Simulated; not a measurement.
Input

```yaml
crystal:
  lattice:
    - [-1.7076360727, 1.7076360727, 1.7076360727]
    - [1.7076360727, -1.7076360727, 1.7076360727]
    - [1.7076360727, 1.7076360727, -1.7076360727]
  atoms:
    - { symbol: Nb, position: [0.0, 0.0, 0.0] }
hamiltonian:
  xc: rpbe
  pseudopotentials:
    kind: paw
    paw:
      Nb: "pseudopotentials/Nb.paw"
basis:
  ecutwfc: 420
  fft_grid_basis: typed
kpoints:
  mp_grid: { grid: [22, 22, 22], shift: [0, 0, 0] }
magnetization:
  spin_polarized: false
scf:
  occupations: { method: fermi_dirac, width: 0.1 }
output:
  stress: true
```

and its output:

```
Engine: dft, aarch64-unknown-linux-gnu
Pseudopotentials: kind: paw
Pseudopotential: Nb, paw, valence charge 13, recommended cutoff 420 eV (normal) 
Functional definition: RPBE
  parameter kappa = 0.804
  parameter beta = 0.06672455060314922
  exchange = rpbe_x(kappa = kappa, mu = beta*pi^2/3)
  correlation = pbe_c(beta = beta)
Crystal: 1 atoms, lattice volume = 19.918 Å³
Basis set: ecut = 420 eV, 381 PW (Γ)
Bands: 11, of which v1, the nominal top of the filled ones, is band 7 counted from 1 (6 counted from 0)
Symmetry: 48 space group operations
Space group: Im-3m (ITA 229), of the structure as read, at distance tolerance 2.7e-5 Å
k-points: 328 of 10648
Non-local potential: Nb, projectors of the file, l = 0: 3, l = 1: 2, l = 2: 2, l = 3: 1
PAW form: soft (Blöchl's): semilocal exchange-correlation on the pseudo side does not see the compensation charge
PAW frozen core: Nb, regenerated for the run's functional, and the local potential with it (the file was generated under x = pbe(κ = 0.804, μ = 0.2195149727645171), c = pbe(β = 0.06672455060314922))
PAW one-centre angular grid: Nb, 590 points (default); XC on 64 Gauss nodes
Initial density: superposition of atomic densities (neutral atoms: chi_scale 0, normalization atom), corrected by the library's trained network
Initial wavefunctions: pseudopotential atomic-orbital guess
Functional: x = rpbe, c = pbe(β = 0.06672455060314922)
SCF iter   1: F=—  HF=-4559.154482 eV  |F-HF|=—  |Δ(HF+E_count)|=         —  Δρ=2.59e-3  dr2=8.33e-4  ethr=1.77e-3  ⟨swp⟩=5.0  Hψ=20957  notcnv=0
SCF iter   2: F=—  HF=-4559.154547 eV  |F-HF|=—  |Δ(HF+E_count)|=   6.52e-5  Δρ=1.20e-3  dr2=1.15e-4  ethr=6.41e-6  ⟨swp⟩=2.6  Hψ=8128  notcnv=0
SCF iter   3: F=—  HF=-4559.154628 eV  |F-HF|=—  |Δ(HF+E_count)|=   8.06e-5  Δρ=3.92e-4  dr2=1.47e-5  ethr=8.81e-7  ⟨swp⟩=1.0  Hψ=3626  notcnv=0
SCF iter   4: F=—  HF=-4559.154637 eV  |F-HF|=—  |Δ(HF+E_count)|=   9.45e-6  Δρ=2.21e-5  dr2=2.04e-8  ethr=1.13e-7  ⟨swp⟩=2.5  Hψ=5504  notcnv=0
iter 5 did not close the SCF: its close was put off for the readings that it lacked (scf_convergence_deferred on its scf_iter line)
SCF iter   5: F=-4559.154637 eV  HF=-4559.154637 eV  |F-HF|=1.72e-9  |Δ(HF+E_count)|=   4.68e-9  Δρ=5.55e-6  dr2=1.14e-9  ethr=1.57e-10  ⟨swp⟩=2.1  Hψ=5810  notcnv=0
SCF iter   6: F=-4559.154637 eV  HF=-4559.154637 eV  |F-HF|=1.82e-11  |Δ(HF+E_count)|=   1.90e-9  Δρ=7.81e-7  dr2=4.38e-11  ethr=8.74e-12  ⟨swp⟩=1.8  Hψ=10612  notcnv=0
SCF 1 converged in 6 iterations: F = -4559.154637 eV  dr2 = 4.38e-11
SCF converged after 6 iterations
Free energy (F): -4559.154637 eV
Harris-Foulkes:  -4559.154637 eV  (|F-HF|=1.82e-11)
Internal energy: -4559.100796 eV  (E = F + TS)
E sigma→0 (E₀):  -4559.127717 eV
Entropy (-TS):   -0.053841 eV (-53.841 meV/atom)
Fermi energy:    15.895811 eV
--- Per-component energies (eV) ---
  E_band       = -92.877468
  E_kinetic    = 391.388620
  E_local      = -751.049590  (includes V_loc(G=0)·N_el)
  E_nonlocal   = 118.626634
  E_hartree    = 232.988176
  E_xc         = -174.644917
  E_vxc        = -211.379784  (∫ρ·V_xc dr)
  E_paw        = -3079.762338  (= ΣΔE_a)
  E_vpaw       = -106.439678  (= ΣTr[D̂ρ^β])
  E_aug_tail   = 0.000007  (compensation charges beyond the density's cutoff)
  E_ewald      = -1296.561460
  E_core_change = -0.085928  (= ΣΔE_core)
  E_smearing   = -0.053841  (= −TS)
  E_closure    = 0.000000  (closes the sum)
  Σ components = -4559.154637   (vs F -4559.154637, Δ=0.00e0)
--- Stress (GPa, compression-positive) ---
      -10.586400      -0.000000       0.000000
        0.000000     -10.586400      -0.000000
        0.000000       0.000000     -10.586400
  P = ⅓ Tr σ = -10.5864 GPa (-105.864 kbar)
```

A run of the RPBE equation of state behind this took 2 s of wall time on 4 threads (processor not recorded). The program was a development build.
